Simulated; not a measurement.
Al2GaSb3 as one 6-atom ordering (I-4m2) on the zincblende lattice, relaxed with r2SCAN. Space group I-4m2 (No. 119), tetragonal; a = 4.360 Å, c = 18.479 Å in the conventional setting, 29.27 Å³ an atom. Al has 4 Sb at 2.67 Å; Sb has 4 Al at 2.67 Å; Sb has 2 Ga at 2.66 Å and 2 Al at 2.67 Å; Ga has 4 Sb at 2.66 Å.

```cif
data_structure
_symmetry_space_group_name_H-M 'P 1'
_symmetry_Int_Tables_number 1
_cell_length_a 9.7402
_cell_length_b 9.7402
_cell_length_c 9.7402
_cell_angle_alpha 154.135
_cell_angle_beta 154.135
_cell_angle_gamma 36.903
_cell_volume 175.62
loop_
_atom_site_label
_atom_site_type_symbol
_atom_site_fract_x
_atom_site_fract_y
_atom_site_fract_z
_atom_site_occupancy
Al1 Al 0.83377 0.83377 0.00000 1
Sb1 Sb 0.25000 0.75000 0.50000 1
Al2 Al 0.16623 0.16623 0.00000 1
Sb2 Sb 0.58276 0.08276 0.50000 1
Ga1 Ga 0.50000 0.50000 0.00000 1
Sb3 Sb 0.91724 0.41724 0.50000 1
```

The questions ask for values computed with a plane-wave code on this geometry. The calculation is non-magnetic, and the structure need not be a phase that has been made.

Given (8×8×8 mesh): With PBE the gap is 0.73 eV and direct, at Γ.

Q: How does the gap change from PBE to PBE+SOC (8×8×8)?

A: With PBE+SOC the gap is 0.53 eV and direct, at Γ. The gap differs by -0.20 eV from PBE's.

Q: What does r2SCAN give for the gap (8×8×8 mesh)?

A: The r2SCAN gap is direct at Γ: 1.08 eV. The gap differs by +0.35 eV from PBE's.

Q: Estimate the gap with HSE06 on 6×6×6.

A: With HSE06 the gap is 1.40 eV and direct, at Γ. The gap differs by +0.67 eV from PBE's.

Only the levels marked +SOC include spin-orbit coupling.

Timing: 6 timed runs behind this (inputs of 6 atoms) took 16 s to 2.8 min of wall time each (median 38 s), on 2 threads of AMD EPYC 7R13 (Zen 3), plus one NVIDIA H100 GPU for 2 of the runs. Of these: PBE band structure, 24 s on 2 threads; r2SCAN single point, 25 s on 2 threads; PBE relaxation, 51 s on 2 threads; r2SCAN relaxation, 95 s on 2 threads; HSE06 single point, 2.8 min on one NVIDIA H100 GPU, with 2 threads. This isn't a like-for-like benchmark. The hosts were shared with other jobs. The program was a development build.
